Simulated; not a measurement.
Runs of the program on CrF2. The structure is trigonal, space group P-3m1 (No. 164). Conventional cell: a = 3.036 Å, b = 3.036 Å, c = 4.898 Å, α = 90.00°, β = 90.00°, γ = 120.00°. Around Cr (site symmetry -3m) lie 6 F at 2.14 Å. Around F (site symmetry 3m) lie 3 Cr at 2.14 Å. Measurements of this composition are mostly on another form, of space group No. 14.

```tsv
task	level	cell	points for each segment of the path	gap on the mesh (eV)	pressure (GPa)	moment (μB)	largest force (eV/Å)
relaxation of cell and atoms	revPBE+D3(BJ)	relaxed	-	none	0.0	4.00	-
band structure	RPBE	as given	14	none	5.3	4.00	0.87
band structure	PBEsol	as given	14	none	(c)	4.00	(b)
band structure	LDA	as given	14	none	(a)	4.00	1.58
band structure	PBE	as given	14	none	1.2	4.00	1.06
```

Alike in all rows: potentials or basis built-in PAW; spin collinear, ferromagnetic start; k mesh 7 × 7 × 5; cutoff (eV) 420; smearing fermi-dirac 0.05 eV.

Task: Estimate the missing entries.

Result: (a) -8.2; (b) 1.31; (c) -3.2.

Caveats: a cell with one magnetic atom can't hold antiferromagnetic order, which such compounds often take; semilocal functionals often make such compounds metallic where correlation or magnetic order opens a gap, which also shifts bond lengths; the PAW data sets come from PBE, with cores solved anew for the run's functional, which leaves a small shift of forces and pressure (some runs); forces of over 1 eV/Å show positions far from the minimum, so gaps and moduli don't describe the material at rest (some runs); the plane-wave basis is chosen anew once the cell has moved, so the energies of steps on either side of that aren't comparable (some runs); pairwise dispersion overbinds metals, which lowers pressure and volume (some runs).

A gap of «none» marks a metal or a gap under the smearing width.

Wall-clock times with 3 atoms in the input: RPBE band structure, 3.6 s; PBE band structure, 3.6 s; PBEsol band structure, 3.7 s; LDA band structure, 4.5 s; revPBE+D3(BJ) cell relaxation, 21 s. They ran on 2 threads of Arm Neoverse V2. Launch command: `dft run input.yaml --threads 2 --pin off --max-ram 5632MiB --backend cpu --events-out ev --progress --plain --runs-dir out`. This isn't a like-for-like benchmark. The hosts were shared, and the program was a development build.
